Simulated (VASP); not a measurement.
# InGaAs2 (Ima2) in VASP: relaxation of cell and atoms with PBEsol

Aim: the relaxation of cell and atoms of InGaAs2 with PBEsol.

All numbers are computed with VASP 6.6.1; they aren't measurements. Logs are shortened: lines on timing, memory, paths and dates and some standing lists are left out, and cuts for length are marked.

### Step 1. The crystal as given

It takes space group Ima2 (No. 46, orthorhombic). The conventional cell has a = 8.281 Å, b = 8.281 Å, c = 11.711 Å, α = 90.00°, β = 90.00°, γ = 90.00°. In (site symmetry m) has 4 As at 2.54 Å as nearest neighbours. In (site symmetry 2) has 4 As at 2.54 Å as nearest neighbours. Ga (site symmetry 2) has 4 As at 2.54 Å as nearest neighbours. Around Ga (site symmetry m) lie 4 As at 2.54 Å. Around As (site symmetry 1) lie 2 In at 2.54 Å and 2 Ga at 2.54 Å. As (site symmetry m) has 1 In at 2.54 Å and 3 Ga at 2.54 Å as nearest neighbours. Around As (site symmetry m) lie 3 In at 2.54 Å and 1 Ga at 2.54 Å.

The cell comes from a database or a generator and needn't be the stable form of this composition.

### Step 2. Relaxation of cell and atoms, PBEsol

The input, INCAR:

```
SYSTEM = InGaAs2
PREC = Accurate
ENCUT = 520
EDIFF = 1E-6
ISMEAR = 0
SIGMA = 0.03
LREAL = .False.
LASPH = .True.
NELM = 100
ALGO = Fast
ISIF = 3
LWAVE = .False.
LCHARG = .False.
GGA = PS
IBRION = 2
NSW = 60
EDIFFG = -0.01
```

The input, KPOINTS:

```
regular mesh
0
Gamma
  4 4 4
  0 0 0
```

The input, POSCAR:

```
InGaAs2
1.0
    0.0000000000      5.8555000000      5.8555000000
    5.8555000000      0.0000000000      5.8555000000
    5.8555000000      5.8555000000      0.0000000000
In Ga As
4 4 8
Direct
    0.0000000000      0.0000000000      0.0000000000
    0.0000000000      0.5000000000      0.0000000000
    0.5000000000      0.5000000000      0.0000000000
    0.5000000000      0.5000000000      0.5000000000
    0.0000000000      0.0000000000      0.5000000000
    0.0000000000      0.5000000000      0.5000000000
    0.5000000000      0.0000000000      0.0000000000
    0.5000000000      0.0000000000      0.5000000000
    0.1250000000      0.1250000000      0.1250000000
    0.1250000000      0.1250000000      0.6250000000
    0.1250000000      0.6250000000      0.1250000000
    0.1250000000      0.6250000000      0.6250000000
    0.6250000000      0.1250000000      0.1250000000
    0.6250000000      0.1250000000      0.6250000000
    0.6250000000      0.6250000000      0.1250000000
    0.6250000000      0.6250000000      0.6250000000
```

Potentials or basis: VASP PAW PBE potentials, release 64 (In_d, Ga_d, As).

The run is started by

```console
$ cat potpaw_PBE.64/In_d/POTCAR potpaw_PBE.64/Ga_d/POTCAR potpaw_PBE.64/As/POTCAR > POTCAR
$ mpirun -np 1 vasp_std > vasp.out
```

OUTCAR:

```text
SYSTEM = InGaAs2
   PREC = Accurate
   ENCUT = 520
   EDIFF = 1E-6
   ISMEAR = 0
   LREAL = .False.
   LASPH = .True.
   NELM = 100
   ISIF = 3
   GGA = PS
   IBRION = 2
   NSW = 60
   EDIFFG = -0.01

 ion  position               nearest neighbor table
   1  0.000  0.000  0.000-   9 2.54  10 2.54  11 2.54  13 2.54
   2  0.000  0.500  0.000-   9 2.54  11 2.54  12 2.54  15 2.54
   3  0.500  0.500  0.000-  11 2.54  13 2.54  15 2.54  16 2.54
   4  0.500  0.500  0.500-  12 2.54  14 2.54  15 2.54  16 2.54
   5  0.000  0.000  0.500-   9 2.54  10 2.54  12 2.54  14 2.54
   6  0.000  0.500  0.500-  10 2.54  11 2.54  12 2.54  16 2.54
[... 8 lines left out ...]
  15  0.625  0.625  0.125-   2 2.54   3 2.54   4 2.54   7 2.54
  16  0.625  0.625  0.625-   3 2.54   4 2.54   6 2.54   8 2.54

  LATTYP: Found a face centered cubic cell.
 ALAT       =    11.7110000000

  Lattice vectors:

 A1 = (   0.0000000000,   5.8555000000,   5.8555000000)
 A2 = (   5.8555000000,   0.0000000000,   5.8555000000)
 A3 = (   5.8555000000,   5.8555000000,   0.0000000000)

Analysis of symmetry for initial positions (statically):
=====================================================================
 Subroutine PRICEL returns:
 Original cell was already a primitive cell.

 Routine SETGRP: Setting up the symmetry group for a
 face centered cubic supercell.

 Subroutine GETGRP returns: Found  4 space group operations
 (whereof  2 operations were pure point group operations)
 out of a pool of 48 trial point group operations.

The static configuration has the point symmetry C_1h.
 The point group associated with its full space group is C_2v.

Analysis of symmetry for dynamics (positions and initial velocities):
=====================================================================
 Subroutine PRICEL returns:
 Original cell was already a primitive cell.

 Routine SETGRP: Setting up the symmetry group for a
 face centered cubic supercell.

 Subroutine GETGRP returns: Found  4 space group operations
 (whereof  2 operations were pure point group operations)
 out of a pool of 48 trial point group operations.

The dynamic configuration has the point symmetry C_1h.
 The point group associated with its full space group is C_2v.

 Subroutine INISYM returns: Found  4 space group operations
 (whereof  2 operations are pure point group operations),
 and found     1 'primitive' translations

----------------------------------------------------------------------------------------

                                     Primitive cell

  volume of cell :     401.5337

  direct lattice vectors                    reciprocal lattice vectors
     0.000000000  5.855500000  5.855500000    -0.085389804  0.085389804  0.085389804
     5.855500000  0.000000000  5.855500000     0.085389804 -0.085389804  0.085389804
     5.855500000  5.855500000  0.000000000     0.085389804  0.085389804 -0.085389804

  length of vectors
     8.280927514  8.280927514  8.280927514     0.147899480  0.147899480  0.147899480

  position of ions in fractional coordinates (direct lattice)
     0.000000000  0.000000000  0.000000000
     0.000000000  0.500000000  0.000000000
     0.500000000  0.500000000  0.000000000
     0.500000000  0.500000000  0.500000000
     0.000000000  0.000000000  0.500000000
     0.000000000  0.500000000  0.500000000
[... 8 lines left out ...]
     0.625000000  0.625000000  0.125000000
     0.625000000  0.625000000  0.625000000

  ion indices of the primitive-cell ions
   primitive index   ion index
                 1           1
                 2           2
                 3           3
                 4           4
                 5           5
                 6           6
[... 8 lines left out ...]
                15          15
                16          16

----------------------------------------------------------------------------------------

 KPOINTS: regular mesh

Automatic generation of k-mesh.
 Grid dimensions read from file:
 generate k-points for:    4    4    4

 Generating k-lattice:

  Cartesian coordinates                     Fractional coordinates (reciprocal lattice)
    -0.021347451  0.021347451  0.021347451     0.250000000  0.000000000  0.000000000
     0.021347451 -0.021347451  0.021347451     0.000000000  0.250000000  0.000000000
     0.021347451  0.021347451 -0.021347451     0.000000000  0.000000000  0.250000000

  Length of vectors
     0.036974870  0.036974870  0.036974870

  Shift w.r.t. Gamma in fractional coordinates (k-lattice)
     0.000000000  0.000000000  0.000000000

 Subroutine IBZKPT returns following result:
 ===========================================

 Found     18 irreducible k-points:

 Following reciprocal coordinates:
            Coordinates               Weight
  0.000000  0.000000  0.000000      1.000000
  0.250000  0.000000  0.000000      4.000000
  0.000000  0.250000  0.000000      4.000000
  0.500000  0.000000  0.000000      2.000000
  0.000000  0.500000  0.000000      2.000000
  0.250000  0.250000  0.000000      4.000000
[... 10 lines left out ...]
 -0.250000  0.500000  0.250000      4.000000
  0.500000  0.250000 -0.250000      2.000000
   k-points           NKPTS =     18   k-points in BZ     NKDIM =     18   number of bands    NBANDS=     86
   number of dos      NEDOS =    301   number of ions     NIONS =     16
   total plane-waves  NPLWV = 262144
   dimension x,y,z NGX =    64 NGY =   64 NGZ =   64
   dimension x,y,z NGXF=   128 NGYF=  128 NGZF=  128
   ions per type =               4   4   8
   NGX,Y,Z   is equivalent  to a cutoff of  12.85, 12.85, 12.85 a.u.
   NGXF,Y,Z  is equivalent  to a cutoff of  25.70, 25.70, 25.70 a.u.
 SYSTEM =  InGaAs2
   PREC   = accura    normal or accurate (medium, high low for compatibility)
   ISTART =      0    job   : 0-new  1-cont  2-samecut
   ICHARG =      2    charge: 1-file 2-atom 10-const
   ISPIN  =      1    spin polarized calculation?
   LNONCOLLINEAR =      F non collinear calculations
   LSORBIT =      F    spin-orbit coupling
   LASPH  =      T    aspherical Exc in radial PAW
   ENCUT  =  520.0 eV  38.22 Ry    6.18 a.u.  15.40 15.40 15.40*2*pi/ulx,y,z
   NELM   =    100;   NELMIN=  2; NELMDL= -5     # of ELM steps
   EDIFF  = 0.1E-05   stopping-criterion for ELM
   LREAL  =      F    real-space projection
   EDIFFG = -.1E-01   stopping-criterion for IOM
   NSW    =     60    number of steps for IOM
   IBRION =      2    ionic relax: 0-MD 1-quasi-New 2-CG
   NFREE  =      1    steps in history (QN), initial steepest desc. (CG)
   ISIF   =      3    stress and relaxation
   ISYM   =      2    0-nonsym 1-usesym 2-fastsym
   POTIM  = 0.5000    time-step for ionic-motion
   TEBEG  =    0.0;   TEEND  =   0.0 temperature during run
   PSTRESS=    0.0 pullay stress
   NELECT =     144.0000    total number of electrons
   NUPDOWN=      -1.0000    fix difference up-down
   EMIN   =  10.00;   EMAX   =-10.00  energy-range for DOS
   EFERMI =   0.00;   METHOD = LEGACY
   ISMEAR =     0;   SIGMA  =   0.03  broadening in eV -4-tet -1-fermi 0-gaus
   EFERMI_NEDOS =   21; number of points for ismear=-14 and -15
   IALGO  =     68    algorithm
   IMIX   =      4    mixing-type and parameters
     AMIX     =   0.40;   BMIX     =  1.00
     AMIX_MAG =   1.60;   BMIX_MAG =  1.00
  volume/ion in A,a.u.               =      25.10       169.36
  Fermi-wavevector in a.u.,A,eV,Ry     =   1.163112  2.197964 18.406375  1.352830
  Thomas-Fermi vector in A             =   2.299666
   LORBIT       =      0    0 simple, 1 ext, 2 COOP (PROOUT), +10 PAW based schemes
   GGA     = PS    functional components
   LHFCALC =     F    Hartree Fock is set to
   AEXX    =    0.0000 exact exchange contribution
   IVDW    =     0    specifies the selected vdW correction
   LEPSILON=     F    determine dielectric tensor
   LRPA    =     F    only Hartree local field effects (RPA)
 conjugate gradient relaxation of ions
 non-spin polarized calculation
 RMM-DIIS sequential band-by-band and
 Gauss-broadening in eV      SIGMA  =   0.03
  energy-cutoff  :      520.00
  volume of cell :      401.53
 maximum number of plane-waves:     10850
 NGX is ok and might be reduce to    64
   NGX = 31   NGY = 31   NGZ = 31

--------------------------------------- Ionic step        1  -------------------------------------------

 number of electron     144.0000004 magnetization

 Free energy of the ion-electron system (eV)
  ---------------------------------------------------
  ext. energy  EPLUGINS =         0.00000000
  ---------------------------------------------------
  free energy    TOTEN  =       -69.32658181 eV

  energy without entropy =      -69.32586168  energy(sigma->0) =      -69.32622174

------------------------ aborting loop because EDIFF is reached ----------------------------------------

  FORCE on cell =-STRESS in cart. coord.  units (eV):
  Direction    XX          YY          ZZ          XY          YZ          ZX
  --------------------------------------------------------------------------------------
  -------------------------------------------------------------------------------------
  Total        4.0467086      3.9769192      3.9769192     -0.0000000      0.0368953      0.0000000
  in kB       16.1469525     15.8684827     15.8684827     -0.0000000      0.1472175      0.0000000
  external PRESSURE =      15.9613059 kB  Pullay stress =       0.0000000 kB
[... 385 lines left out ...]
  energy  without entropy=      -69.9012312795  energy(sigma->0) =      -69.90145833

--------------------------------------- Ionic step        9  -------------------------------------------

 number of electron     144.0000044 magnetization

 Free energy of the ion-electron system (eV)
  ---------------------------------------------------
  ext. energy  EPLUGINS =         0.00000000
  ---------------------------------------------------
  free energy    TOTEN  =       -69.90190798 eV

  energy without entropy =      -69.90144646  energy(sigma->0) =      -69.90167722

 E-fermi :   4.0362     XC(G=0):  -9.4574

 val. band max:        4.0251568679   @ k =   0.0000   0.0000   0.0000
 cond. band min:       4.0473220555   @ k =   0.0000   0.0000   0.0000
 fundamental gap:      0.0221651875
 Fermi energy:         4.0362401897

 k-point     1 :       0.0000    0.0000    0.0000
  band No.  band energies     occupation
      1     -10.8518      2.00000
      2     -10.8516      2.00000
      3     -10.8494      2.00000
      4     -10.8385      2.00000
      5     -10.8186      2.00000
      6     -10.8065      2.00000
[... 1555 lines left out ...]
     83       7.5168      0.00000
     84       7.5168      0.00000
 [bands above 84 left out]

------------------------ aborting loop because EDIFF is reached ----------------------------------------

  FORCE on cell =-STRESS in cart. coord.  units (eV):
  Direction    XX          YY          ZZ          XY          YZ          ZX
  --------------------------------------------------------------------------------------
  -------------------------------------------------------------------------------------
  Total       -0.0394657     -0.0057429     -0.0057429      0.0000000     -0.0787751      0.0000000
  in kB       -0.1554013     -0.0226134     -0.0226134      0.0000000     -0.3101869      0.0000000
  external PRESSURE =      -0.0668760 kB  Pullay stress =       0.0000000 kB
[... 31 lines left out ...]
  FREE ENERGIE OF THE ION-ELECTRON SYSTEM (eV)
  ---------------------------------------------------
  free  energy   TOTEN  =       -69.9019079815 eV

  energy  without entropy=      -69.9014464603  energy(sigma->0) =      -69.90167722

 reached required accuracy - stopping structural energy minimisation
```

Wall time 1.9 h (1 thread of Intel Xeon Platinum 8559C (Emerald Rapids), shared host); peak memory 0.91 GiB.

What came out:

| Item | Value |
| --- | --- |
| Free energy | -69.9019 eV |
| Relaxed volume | 25.43 Å³/atom |
| Relaxed cell | a = 8.321 Å, b = 8.315 Å, c = 8.315 Å, α = 60.10°, β = 59.98°, γ = 59.98° |
| Space group after relaxing (to 0.05 Å) | Ima2 (No. 46) |
| Energy gained by relaxing | 36.0 meV/atom |
| Ionic steps | 9 |
| Pressure after relaxing | 0.0 GPa |
| Largest force after relaxing | 0.008 eV/Å |
| Band gap on the k mesh | 0.02 eV, direct |

Forces in eV/Å, atoms in the order of the input:
```
In   0.001  0.002 -0.002
In   0.008  0.000  0.000
In   0.008  0.000  0.000
In   0.001 -0.002  0.002
Ga   0.003  0.000  0.000
Ga   0.001  0.002 -0.002
Ga   0.001 -0.002  0.002
Ga   0.003  0.000  0.000
As  -0.003 -0.002 -0.007
As  -0.004  0.001 -0.001
As  -0.002 -0.003  0.003
As  -0.003  0.002  0.007
As  -0.003  0.007  0.002
As  -0.004 -0.001  0.001
As  -0.002  0.003 -0.003
As  -0.003 -0.007 -0.002
```

Step by step:
| step | energy change (eV) | largest force (eV/Å) | pressure (GPa) | volume (Å³) |
| --- | --- | --- | --- | --- |
| 1 | 0.0000 | 1.3703 | 1.60 | 401.53 |
| 2 | -0.4478 | 0.5270 | -1.10 | 416.24 |
| 3 | -0.4627 | 0.3859 | -1.59 | 419.55 |
| 4 | -0.5718 | 0.1160 | -0.01 | 407.12 |
| 5 | -0.5718 | 0.1139 | 0.04 | 406.95 |
| 6 | -0.5746 | 0.0466 | 0.03 | 407.00 |
| 7 | -0.5751 | 0.0305 | 0.00 | 407.03 |
| 8 | -0.5751 | 0.0329 | -0.01 | 407.03 |
| 9 | -0.5753 | 0.0082 | -0.01 | 406.89 |

Final structure:
```
In Ga As
1.0
     0.00000    5.88356    5.88356
     5.87272   -0.00221    5.88577
     5.87272    5.88577   -0.00221
In Ga As
4 4 8
Direct
  0.99996 0.00110 0.99898
  0.00075 0.49925 0.99925
  0.50075 0.49925 0.99925
  0.49996 0.49898 0.50110
  0.00010 0.99990 0.49990
  0.99985 0.49991 0.50039
  0.49985 0.00039 0.99991
  0.50010 0.99990 0.49990
  0.13498 0.11507 0.13482
  0.12957 0.12973 0.61113
  0.11965 0.61985 0.14085
  0.11513 0.63482 0.61507
  0.61513 0.11507 0.13482
  0.62957 0.11113 0.62973
  0.61965 0.64085 0.11985
  0.63498 0.63482 0.61507
```

Caveat: the PAW data sets were made with another functional, which shifts forces and pressure a little; spin-orbit coupling is left out, which moves the levels of the heavy elements.
